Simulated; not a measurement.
# CmSb (rocksalt): which electronic and magnetic state is lowest

Aim: start CmSb (rocksalt) from several magnetic orders or shell fillings at one geometry and see which ends lowest. The cell was built by placing the elements on the sites of a structure type; the runs don't test whether it is the stable form.

Method: DFT r²SCAN, scalar-relativistic, plane waves, PAW.

3 further runs of the same task are left out: 2 that didn't finish, 1 set aside as unsound or not needed.

## 1. Starting point

The structure is cubic, space group Fm-3m (No. 225). The conventional cell has a = 6.322 Å, b = 6.322 Å, c = 6.322 Å, α = 90.00°, β = 90.00°, γ = 90.00°. Cm (site symmetry m-3m) has 6 Sb at 3.16 Å as nearest neighbours. Around Sb (site symmetry m-3m) lie 6 Cm at 3.16 Å.

As a file:

```xyz
2
Lattice="0.0000 3.1608 3.1608 3.1608 0.0000 3.1608 3.1608 3.1608 0.0000" Properties=species:S:1:pos:R:3 pbc="T T T"
Cm    3.1608    3.1608    3.1608
Sb    0.0000    0.0000    0.0000
```

This cell comes from an earlier session at r²SCAN: 31.579 Å³/atom at 0.07 GPa, on a 10×10×10 mesh, no gap, moments in the atoms' spheres Cm 6.89; Sb -0.11 μB.

## 2. No spin polarisation

File input.yaml:

```yaml
crystal:
  lattice:
    - [0.0, 3.1608154086, 3.1608154086]
    - [3.1608154086, 0.0, 3.1608154086]
    - [3.1608154086, 3.1608154086, 0.0]
  atoms:
    - { symbol: Cm, position: [0.5, 0.5, 0.5] }
    - { symbol: Sb, position: [0.0, 0.0, 0.0] }
basis:
  ecutwfc: 500
  ecutrho_ratio: 4
kpoints:
  mp_grid: { grid: [10, 10, 10] }
hamiltonian:
  xc: r2scan
scf:
  occupations: { method: gaussian, width: 0.05 }
output:
  forces: true
  stress: true
  eigenvalues: true
```

Started as:

```bash
$ dft run input.yaml --threads 2 --pin off --max-ram 3072MiB --backend cpu --events-out ev --progress --plain --runs-dir out
```

The log of the run, cut to the lines that bear on the results:

```text
Warning: RAYON_NUM_THREADS=2 ignored (pool sized by the plan → 2); use --threads N
band count auto-derived: 23 (N_el = 33.0; filled up to band 17; 21 by the electrons, moments and atoms)
[...]
Pseudopotentials: kind: paw
Pseudopotential: Cm, paw, valence charge 18, recommended cutoff 500 eV (meta_gga), Cm.paw
Pseudopotential: Sb, paw, valence charge 15, recommended cutoff 500 eV (meta_gga), Sb.paw
Functional definition: r2SCAN
[...]
Crystal: 2 atoms, lattice volume = 63.158 Å³
Basis set: ecut = 500 eV, 1639 PW (Γ), exchange–correlation on 144×144×144 points (64 copies of the dense FFT grid, shifted against one another)
Bands: 23, of which v1, the nominal top of the filled ones, is band 17 counted from 1 (16 counted from 0)
Symmetry: 48 space group operations
Space group: Fm-3m (ITA 225), of the structure as read, at distance tolerance 4.0e-5 Å
k-points: 47 of 1000
[...]
SCF iter   1: F=—  HF=-22696.990105 eV  |F-HF|=—  |Δ(HF+E_count)|=         —  Δρ=3.45e-2  dr2=1.18e0  dr2_τ=1.88e-2  ethr=3.10e-3  ⟨swp⟩=6.0  Hψ=4777  notcnv=0
[...]
iteration 5: the lowest order of the open f orbitals that was found in this iteration's bands is taken; the next order that was found lies 569 meV over it there
[...]
SCF iter  15: F=-22695.190267 eV  HF=-22695.190267 eV  |F-HF|=4.97e-9  |Δ(HF+E_count)|=   7.66e-9  Δρ=2.38e-6  dr2=5.65e-9  dr2_τ=1.71e-11  ethr=3.45e-11  ⟨swp⟩=7.5  Hψ=6102  notcnv=0
[...]
SCF converged after 15 iterations
Free energy (F): -22695.190267 eV
[...]
E sigma→0 (E₀):  -22695.187875 eV
Entropy (-TS):   -0.004784 eV (-2.392 meV/atom)
Fermi energy:    11.129326 eV
[...]
--- Forces (eV/Å), atoms counted from 1 ---
  atom   1  Cm     0.00000000    -0.00000000    -0.00000000
  atom   2  Sb    -0.00000000     0.00000000     0.00000000
[...]
--- Stress (GPa, compression-positive) ---
       -1.263081      -0.000000      -0.000000
       -0.000000      -1.263081       0.000000
       -0.000000       0.000000      -1.263081
  P = ⅓ Tr σ = -1.2631 GPa (-12.631 kbar)
--- Band table (eV; the first three rows and the last of 61) ---
  k-point 0: bands = ["-38.8559", "-17.3042", "-17.3042", "-17.2725", "-17.2725", "-17.2725", "-8.9823", "-8.9823", "-8.9823", "1.2865", "10.1176", "10.1176", "10.1176", "10.5826", "12.1205", "12.1205", "12.1205", "13.3748", "13.3748", "13.3748", "13.4172", "13.4172", "13.4172"]
[...]
```

It took 22 s on 2 threads of Intel Xeon 6975P-C (Granite Rapids), shared host; peak memory 0.62 GiB.

Read off: volume 31.579 Å³/atom, pressure -1.26 GPa, a metal on this mesh.

## 3. Antiferromagnetic, doubled cell, propagation vector (0, 0, 1/2)

File input.yaml:

```yaml
crystal:
  lattice:
    - [0.0, 3.1608154086, 3.1608154086]
    - [3.1608154086, 0.0, 3.1608154086]
    - [6.3216308172, 6.3216308172, 0.0]
  atoms:
    - { symbol: Cm, position: [0.5, 0.5, 0.25], spin: 7.0 }
    - { symbol: Sb, position: [0.0, 0.0, 0.0] }
    - { symbol: Cm, position: [0.5, 0.5, 0.75], spin: -7.0 }
    - { symbol: Sb, position: [0.0, 0.0, 0.5] }
basis:
  ecutwfc: 500
  ecutrho_ratio: 4
kpoints:
  mp_grid: { grid: [10, 10, 5] }
hamiltonian:
  xc: r2scan
scf:
  occupations: { method: gaussian, width: 0.05 }
output:
  forces: true
  stress: true
  eigenvalues: true
  populations: true
  write_density: true
  write_potential: true
  elf: true
  volumetric_format: npy
magnetization:
  spin_polarized: true
```

Started as:

```bash
$ dft run input.yaml --threads 2 --pin off --max-ram 3072MiB --backend cpu --events-out ev --progress --plain --runs-dir out
```

The log of the run, cut to the lines that bear on the results:

```text
Warning: RAYON_NUM_THREADS=2 ignored (pool sized by the plan → 2); use --threads N
Cm: projections on atomic orbitals take those of the free atom [Xe 4f14 5d10] 5f7 6s2 6p6 6d1 7s2, of charge +0.00 (hamiltonian.pseudopotentials.projection_atoms); the dataset's partial waves leave at most 1.5e-4 of an orbital's norm unspanned inside its sphere
[...]
Pseudopotentials: kind: paw
Pseudopotential: Cm, paw, valence charge 18, recommended cutoff 500 eV (meta_gga), Cm.paw
Pseudopotential: Sb, paw, valence charge 15, recommended cutoff 500 eV (meta_gga), Sb.paw
Functional definition: r2SCAN
[...]
Crystal: 4 atoms, lattice volume = 126.316 Å³
Basis set: ecut = 500 eV, 3261 PW (Γ), exchange–correlation on 144×144×288 points (64 copies of the dense FFT grid, shifted against one another)
Bands: 48, of which v1, the nominal top of the filled ones, is band 33 counted from 1 (32 counted from 0)
Symmetry: 12 space group operations
Space group: R-3m (ITA 166), of the structure as read, at distance tolerance 5.0e-5 Å
[...]
WARN: an SCF from ferromagnetic starting moments (-7.00, 0.00, -7.00, 0.00 Bohr magnetons, atom by atom) was not made, by what the run has read of turns of its moments that order reads lower: the deck asks for what bars it, or types moments that do (magnetization.spin_polarized, in the [...]
Per-site moments (μB) at R_I (Å): [(6.901996209473858, 1.3038363560475001), (6.364534500863035e-16, 1.3038363560475001), (-6.901996209473858, 1.3038363560475001), (-6.317510952274759e-16, 1.3038363560475001)]
Free energy (F): -45401.937345 eV
[...]
E sigma→0 (E₀):  -45401.936918 eV
Entropy (-TS):   -0.000854 eV (-0.214 meV/atom)
Fermi energy:    11.615944 eV
[...]
--- Forces (eV/Å), atoms counted from 1 ---
  atom   1  Cm    -0.00000000     0.00000000    -0.00000000
  atom   2  Sb    -0.00000000    -0.00000000     0.00000000
  atom   3  Cm    -0.00000000     0.00000000     0.00000000
  atom   4  Sb     0.00000000     0.00000000    -0.00000000
[...]
--- Stress (GPa, compression-positive) ---
        0.222123       0.067923      -0.067923
        0.067923       0.222123      -0.067923
       -0.067923      -0.067923       0.222123
  P = ⅓ Tr σ = 0.2221 GPa (2.221 kbar)
--- Band table (eV; the first three rows and the last of 116) ---
[...]
--- Löwdin populations: 4 sites ---
  site symbol       q [e]    m [muB]
     0     Cm     17.7192     7.1686
     1     Sb     15.2388    -0.0000
     2     Cm     17.7192    -7.1686
     3     Sb     15.2388    -0.0000
  spilling = 0.001272 (of n_electrons = 66.000000)
```

Caution: the run may have ended on a state that is not the lowest; an open 5f shell can settle in several states, and this one may not be the lowest; without spin-orbit coupling the 5f moments are spin alone, and levels and order of states can change in kind; without a U or exact exchange such shells often come out falsely metallic.

Wall time 38 s (2 threads of Intel Xeon 6975P-C (Granite Rapids), shared host); peak memory 1.3 GiB.

This gives: volume 31.579 Å³/atom, pressure 0.22 GPa, metallic, moments in the atoms' spheres Cm 6.90, -6.90 μB.

Spin moments on the atoms, as numbers (put along z; the direction is arbitrary without spin–orbit coupling):

```tsv
atom	x (μB)	y (μB)	z (μB)
Cm1	0.00	0.00	6.90
Cm3	0.00	0.00	-6.90
```

Density in a lattice plane of the grid's cell (edges 4.47 and 8.94 Å, at 0.000 of the third edge), which holds Sb.

Ten even steps from ' ' (0.05 e/Å³) to '@' (23.22 e/Å³):
```
----..                  
                        
                        
                        
                        
                        
                        
                        
--                  ..--
@@==                  ==
----..                  
                        
                        
                        
                        
                        
                        
                        
--                  ..--
@@==                  ==
```
Columns run along the first of these edges and rows up along the second, over one cell in 12 and 20 even steps from the bottom left corner. Atoms in the plane (fractional): Sb at (0.00, 0.00), Sb at (0.00, 0.50).

ELF in the same plane.

Ten even steps from '0' (0.00) to '9' (0.66):
```
002598327963
544698312697
988998310159
689986310013
233332223332
631101368998
995101389878
579721389644
036972389520
003795259730
002598327963
544698312797
987898310159
689986310113
223332223333
631001368998
995101389988
579621389644
036972389520
003795259730
```
Columns run along the first of these edges and rows up along the second, over one cell in 12 and 20 even steps from the bottom left corner. Atoms in the plane (fractional): Sb at (0.00, 0.00), Sb at (0.00, 0.50).

Both are smooth fields of the valence electrons: close to the nuclei they are not physical.

Spin density (up less down) in a lattice plane of the grid's cell (edges 4.47 and 8.94 Å, at 0.000 of the third edge), which holds Sb.

Values in e/Å³, 12 rows by 6 columns:
```
 0.01  0.01  0.00  0.00  0.00  0.00
 0.00  0.00  0.00 -0.01 -0.01 -0.01
 0.00  0.00  0.00  0.00  0.00  0.00
 0.00 -0.01 -0.01 -0.01  0.00  0.00
 0.01  0.00  0.00  0.00  0.00  0.01
 0.00  0.00  0.00  0.00  0.00  0.00
-0.01 -0.01  0.00  0.00  0.00  0.00
 0.00  0.00  0.00  0.01  0.01  0.01
 0.00  0.00  0.00  0.00  0.00  0.00
 0.00  0.01  0.01  0.01  0.00  0.00
-0.01  0.00  0.00  0.00  0.00 -0.01
 0.00  0.00  0.00  0.00  0.00  0.00
```
Columns run along the first of these edges and rows up along the second, over one cell in 6 and 12 even steps from the bottom left corner. Atoms in the plane (fractional): Sb at (0.00, 0.00), Sb at (0.00, 0.50).

Outside the cores ELF peaks at 0.67 beside Sb, off the lines to its neighbours, 1.5 Å from Sb.

ELF in the plane through atom 1 (Cm) and two of its nearest Sb neighbours, 7.2 Å on a side, that atom in the middle and its first bond to the right.

Values, 10 rows by 13 columns:
```
0.55 0.43 0.59 0.16 0.61 0.26 0.04 0.25 0.61 0.17 0.60 0.43 0.53
0.50 0.37 0.61 0.18 0.59 0.21 0.02 0.22 0.59 0.19 0.59 0.35 0.51
0.26 0.34 0.12 0.11 0.54 0.61 0.53 0.62 0.55 0.11 0.13 0.34 0.25
0.61 0.57 0.64 0.42 0.08 0.15 0.31 0.16 0.08 0.41 0.65 0.57 0.61
0.12 0.03 0.33 0.57 0.23 0.59 0.36 0.59 0.24 0.58 0.34 0.03 0.13
0.12 0.02 0.34 0.58 0.24 0.59 0.36 0.60 0.22 0.58 0.33 0.03 0.13
0.61 0.57 0.65 0.41 0.08 0.15 0.30 0.15 0.08 0.42 0.64 0.57 0.61
0.24 0.34 0.13 0.10 0.55 0.62 0.53 0.61 0.54 0.11 0.12 0.34 0.26
0.51 0.36 0.59 0.19 0.60 0.22 0.02 0.21 0.58 0.19 0.61 0.36 0.50
0.54 0.44 0.59 0.17 0.60 0.25 0.04 0.26 0.60 0.17 0.58 0.43 0.55
```
Atoms in the plane (Å from the middle): Cm (3.2, -3.2), Cm (-3.2, -3.2), Cm (0.0, 0.0), Sb (0.0, -3.2), Cm (3.2, 3.2), Sb (3.2, 0.0), Cm (-3.2, 3.2), Sb (-3.2, 0.0), Sb (0.0, 3.2).

## 4. Antiferromagnetic, doubled cell, propagation vector (0, 1/2, 1/2)

File input.yaml:

```yaml
crystal:
  lattice:
    - [0.0, 3.1608154086, 3.1608154086]
    - [6.3216308172, 3.1608154086, 3.1608154086]
    - [6.3216308172, 6.3216308172, 0.0]
  atoms:
    - { symbol: Cm, position: [0.5, 0.5, 0.0], spin: 7.0 }
    - { symbol: Sb, position: [0.0, 0.0, 0.0] }
    - { symbol: Cm, position: [0.5, 0.5, 0.5], spin: -7.0 }
    - { symbol: Sb, position: [0.0, 0.0, 0.5] }
basis:
  ecutwfc: 500
  ecutrho_ratio: 4
kpoints:
  mp_grid: { grid: [10, 10, 5] }
hamiltonian:
  xc: r2scan
scf:
  occupations: { method: gaussian, width: 0.05 }
output:
  forces: true
  stress: true
  eigenvalues: true
  populations: true
magnetization:
  spin_polarized: true
```

Started as:

```bash
$ dft run input.yaml --threads 2 --pin off --max-ram 3072MiB --backend cpu --events-out ev --progress --plain --runs-dir out
```

The log of the run, cut to the lines that bear on the results:

```text
Warning: RAYON_NUM_THREADS=2 ignored (pool sized by the plan → 2); use --threads N
[...]
Cm: projections on atomic orbitals take those of the free atom [Xe 4f14 5d10] 5f7 6s2 6p6 6d1 7s2, of charge +0.00 (hamiltonian.pseudopotentials.projection_atoms); the dataset's partial waves leave at most 1.5e-4 of an orbital's norm unspanned inside its sphere
[...]
Pseudopotentials: kind: paw
Pseudopotential: Cm, paw, valence charge 18, recommended cutoff 500 eV (meta_gga), Cm.paw
Pseudopotential: Sb, paw, valence charge 15, recommended cutoff 500 eV (meta_gga), Sb.paw
Functional definition: r2SCAN
[...]
Crystal: 4 atoms, lattice volume = 126.316 Å³
Basis set: ecut = 500 eV, 3227 PW (Γ), FFT grids on a1, a2−a3, −a1+a2, exchange–correlation on 144×144×192 points (64 copies of the dense FFT grid, shifted against one another)
Bands: 48, of which v1, the nominal top of the filled ones, is band 33 counted from 1 (32 counted from 0)
Symmetry: 16 space group operations
Space group: P4/mmm (ITA 123), of the structure as read, at distance tolerance 5.0e-5 Å
[...]
WARN: an SCF from ferromagnetic starting moments (-7.00, 0.00, -7.00, 0.00 Bohr magnetons, atom by atom) was not made, by what the run has read of turns of its moments that order reads lower: the deck asks for what bars it, or types moments that do (magnetization.spin_polarized, in the [...]
Spin contamination: 7.0516 ħ² per cell (⟨S²⟩ above its minimum at these occupations)
Per-site moments (μB) at R_I (Å): [(6.874291848520522, 1.3038363560475001), (0.04721655295494827, 1.3038363560475001), (-6.874291848520522, 1.3038363560475001), (-0.04721655295494827, 1.3038363560475001)]
Free energy (F): -45401.927881 eV
[...]
E sigma→0 (E₀):  -45401.927615 eV
Entropy (-TS):   -0.000531 eV (-0.133 meV/atom)
Fermi energy:    11.620929 eV
[...]
--- Forces (eV/Å), atoms counted from 1 ---
  atom   1  Cm     0.00000000    -0.00000000    -0.00000000
  atom   2  Sb     0.00000000     0.00000000    -0.00000000
  atom   3  Cm     0.00000000     0.00000000    -0.00000000
  atom   4  Sb     0.00000000     0.00000000     0.00000000
[...]
--- Stress (GPa, compression-positive) ---
        0.378473       0.000000       0.000000
        0.000000       0.006768       0.000000
       -0.000000       0.000000       0.006768
  P = ⅓ Tr σ = 0.1307 GPa (1.307 kbar)
--- Band table (eV; the first three rows and the last of 126) ---
[...]
--- Löwdin populations: 4 sites ---
  site symbol       q [e]    m [muB]
     0     Cm     17.7245     7.1317
     1     Sb     15.2351     0.0842
     2     Cm     17.7245    -7.1317
     3     Sb     15.2351    -0.0842
  spilling = 0.001224 (of n_electrons = 66.000000)
```

Caution: the run may have ended on a state that is not the lowest; an open 5f shell can settle in several states, and this one may not be the lowest; without spin-orbit coupling the 5f moments are spin alone, and levels and order of states can change in kind; without a U or exact exchange such shells often come out falsely metallic.

Wall time 37 s (2 threads of Intel Xeon 6975P-C (Granite Rapids), shared host); peak memory 1.2 GiB.

Read off: volume 31.579 Å³/atom, pressure 0.13 GPa, a metal on this mesh, moments in the atoms' spheres Cm 6.87, -6.87 μB.

Spin moments on the atoms, as numbers (put along z; the direction is arbitrary without spin–orbit coupling):

```tsv
atom	x (μB)	y (μB)	z (μB)
Cm1	0.00	0.00	6.87
Cm3	0.00	0.00	-6.87
```

## 5. Small parallel starting moments

File input.yaml:

```yaml
crystal:
  lattice:
    - [0.0, 3.1608154086, 3.1608154086]
    - [3.1608154086, 0.0, 3.1608154086]
    - [3.1608154086, 3.1608154086, 0.0]
  atoms:
    - { symbol: Cm, position: [0.5, 0.5, 0.5], spin: 0.5 }
    - { symbol: Sb, position: [0.0, 0.0, 0.0] }
basis:
  ecutwfc: 500
  ecutrho_ratio: 4
kpoints:
  mp_grid: { grid: [10, 10, 10] }
hamiltonian:
  xc: r2scan
scf:
  occupations: { method: gaussian, width: 0.05 }
output:
  forces: true
  stress: true
  eigenvalues: true
  populations: true
magnetization:
  spin_polarized: true
```

Started as:

```bash
$ dft run input.yaml --threads 2 --pin off --max-ram 3072MiB --backend cpu --events-out ev --progress --plain --runs-dir out
```

The log of the run, cut to the lines that bear on the results:

```text
Warning: where an SCF of this run starts from atoms to list the orders of its open shells, Cm (site 0, from 0) starts with 6.90 μB on its 5f shell, in the place of the 0.50 μB that the deck gives it: an open f shell starts with all that it can hold by Hund's first rule. To start from [...]
Warning: RAYON_NUM_THREADS=2 ignored (pool sized by the plan → 2); use --threads N
Cm: projections on atomic orbitals take those of the free atom [Xe 4f14 5d10] 5f7 6s2 6p6 6d1 7s2, of charge +0.00 (hamiltonian.pseudopotentials.projection_atoms); the dataset's partial waves leave at most 1.5e-4 of an orbital's norm unspanned inside its sphere
band count auto-derived: 23 (N_el = 33.0; filled up to band 17; 21 by the electrons, moments and atoms)
[...]
Pseudopotentials: kind: paw
Pseudopotential: Cm, paw, valence charge 18, recommended cutoff 500 eV (meta_gga), Cm.paw
Pseudopotential: Sb, paw, valence charge 15, recommended cutoff 500 eV (meta_gga), Sb.paw
Functional definition: r2SCAN
[...]
Crystal: 2 atoms, lattice volume = 63.158 Å³
[...]
SCF converged after 15 iterations
Magnetization: 6.9996 μB (19.9998 up, 13.0002 down)
Absolute magnetization: 7.2558 μB (∫|ρ↑−ρ↓|, with the PAW one-centre terms)
Spin contamination: 0.0470 ħ² per cell (⟨S²⟩ above its minimum at these occupations)
Per-site moments (μB) at R_I (Å): [(6.889032821573097, 1.3038363560475001), (-0.11485569099697289, 1.3038363560475001)]
Free energy (F): -22700.976722 eV
[...]
E sigma→0 (E₀):  -22700.976448 eV
Entropy (-TS):   -0.000547 eV (-0.274 meV/atom)
Fermi energy:    11.836580 eV
[...]
--- Forces (eV/Å), atoms counted from 1 ---
  atom   1  Cm     0.00000000    -0.00000000    -0.00000000
  atom   2  Sb    -0.00000000     0.00000000     0.00000000
[...]
--- Stress (GPa, compression-positive) ---
        0.067959      -0.000000       0.000000
        0.000000       0.067959      -0.000000
        0.000000       0.000000       0.067959
  P = ⅓ Tr σ = 0.0680 GPa (0.680 kbar)
--- Band table (eV; the first three rows and the last of 94) ---
[... band rows left out ...]
[...]
--- Löwdin populations: 2 sites ---
  site symbol       q [e]    m [muB]
     0     Cm     17.7269     7.1943
     1     Sb     15.2335    -0.2029
  spilling = 0.001202 (of n_electrons = 33.000000)
```

Caution: an open 5f shell can settle in several states, and this one may not be the lowest; without spin-orbit coupling the 5f moments are spin alone, and levels and order of states can change in kind; without a U or exact exchange such shells often come out falsely metallic.

Run time: 10 s. Hardware: 2 threads of Intel Xeon 6975P-C (Granite Rapids), shared host; peak memory 0.74 GiB.

Result: volume 31.579 Å³/atom, pressure 0.07 GPa, a metal on this mesh, moments in the atoms' spheres Cm 6.89; Sb -0.11 μB.

The typed moments are small, but the first cycle already holds 7.0 μB per cell: the program filled the open shells as in the free atom, so this is no test of a weak start.

## 6. The magnetic starts side by side

Energies have the smearing extrapolated to zero.

| start | from the base state (meV/atom) | gap (eV) | pressure (GPa) | moments in spheres (μB) |
| --- | --- | --- | --- | --- |
| ferromagnetic | 0.0 | metal | 0.07 | Cm 6.89; Sb -0.12 |
| no spin polarisation | 2894.3 | metal | -1.26 | none |
| antiferromagnetic, doubled cell, propagation vector (0, 0, 1/2) | 4.0 | metal | 0.22 | Cm 6.90, -6.90 |
| antiferromagnetic, doubled cell, propagation vector (0, 1/2, 1/2) | 6.3 | metal | 0.13 | Cm 6.87, -6.87 |
| small parallel starting moments | 0.0 | metal | 0.07 | Cm 6.89; Sb -0.12 |

Propagation vectors are in units of the typed cell's reciprocal vectors.

## 7. Summary of results

| quantity | value |
| --- | --- |
| lowest magnetic start | ferromagnetic |
| next in this table | 4.0 meV/atom higher |

What this shows: The lowest state comes from the start «ferromagnetic», matched within 0.3 meV/atom by «small parallel starting moments»; the next lies 4.0 meV/atom higher. At this cell, forbidding spin polarisation costs 2894 meV/atom. Only a few orders and starts were tried, so a lower state isn't excluded. Spin–orbit coupling is left out, though the cell holds Cm; in elements this heavy it can shift levels and gaps by tenths of an eV.
